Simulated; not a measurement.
Level of theory: DFT PBE, scalar-relativistic, plane waves, PAW. All cells share a 420 eV cutoff and Γ-centred k meshes spaced at most about 0.3 Å⁻¹ (about 0.25 or finer for metals, 2π included). No spin polarisation in the final relaxations.

These are static total energies at zero pressure. All come from trial cells, and lower structures may exist.

**Question.** Order these relaxed structures of SiB₄ by energy, lowest first, with the energy over the lowest of them.
1.

```
CELL_PARAMETERS angstrom
-2.98379 2.98379 1.31710
2.98379 -2.98379 1.31710
2.98379 2.98379 -1.31710
ATOMIC_POSITIONS crystal
Si 0.00000 0.00000 0.00000
B 0.35326 0.00000 0.35326
B 0.00000 0.64674 0.64674
B 0.64674 0.00000 0.64674
B 0.00000 0.35326 0.35326
```

2.

```
CELL_PARAMETERS angstrom
3.43753 0.00000 0.00000
-1.71877 2.97699 0.00000
0.00000 0.00000 4.63184
ATOMIC_POSITIONS crystal
Si 0.33333 0.66667 0.41128
B 0.16496 0.83504 0.86547
B 0.16496 0.32992 0.86547
B 0.67008 0.83504 0.86547
B 0.00000 0.00000 0.51449
```

**Answer.** 2 (0 meV/atom), 1 (228 meV/atom). Forms: 2 P3m1; 1 I4/mmm. Counting B atoms around Si (those within 1.25 times the shortest such distance or 1.15 times the sum of covalent radii, 1.27 where that leaves under three; a plus sign parts nearer from farther groups): cell 2 has Si 3+3; cell 1 has Si 4. Cell 2 holds B–B nets (shortest 1.70 Å); cell 1 holds B–B chains (shortest 1.75 Å). Even the lowest lies +0.54 eV/atom against the elements.

No dispersion correction is applied, so the spacing and binding between layers, chains or molecules are poorly described (P3m1), and this can change margins and order among such cells. Cells relaxed within their symmetry can be saddle points. Some types were kept out of the candidates beforehand, so the set may lack a known form.

Of two of the runs behind this (PBE cell relaxation; inputs of 5 atoms), the shorter needed 64 s of wall time and the longer 96 s, on one thread of AMD EPYC (Zen 3) or Intel Xeon at 2.7 GHz. Launch command: `dft run input.yaml --threads 1 --pin off --max-ram 2560MiB --backend cpu --events-out ev --progress --plain --runs-dir out`. The hosts were shared, so the times are rough. The program was a development build.
